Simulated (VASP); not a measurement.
Si2Ge: single point with PBE

Sheet: Si2Ge, a sheet with vacuum.

```xyz
3
Lattice="3.9905 0.0000 0.0000 -1.9952 3.4559 0.0000 0.0000 0.0000 27.1415" Properties=species:S:1:pos:R:3 pbc="T T T"
Si    0.0000    2.3039    6.8053
Si    1.9952    1.1520    6.8053
Ge    0.0000    0.0000    8.5133
```

The cell was built by a generator and needn't be a form met in nature.

The cell isn't the ideal one: species swapped into a sheet of the MB2-top type.

- Program: VASP 6.6.1
- Task: single point
- Functional: PBE
- Potentials or basis: VASP PAW PBE potentials, release 64 (Si, Ge_d)
- Cutoff: 520 eV
- k mesh: 15 × 15 × 1
- Occupations: gaussian, width 0.1 eV
- Spin: no spin polarisation

The largest force is 0.007 eV/Å and the band gap on the k mesh is none (metal or under the smearing width).

Forces on the atoms (eV/Å):
```
Si   0.000  0.000 -0.003
Si   0.000  0.000 -0.003
Ge   0.000  0.000  0.007
```

Levels at points of the mesh, in eV from the Fermi level:
```
           k point  band 8  band 9  band 10  band 11  band 12  band 13  band 14  band 15
(0.00, 0.00, 0.00)   -2.20   -2.20    -1.90    -0.05    -0.05     0.32     1.72     3.63
```

It took 6.1 min on 1 thread of Intel(R) Xeon(R) Platinum 8259CL CPU @ 2.50GHz (Skylake/Cascade Lake), with other jobs on the host, peak memory 0.54 GiB.
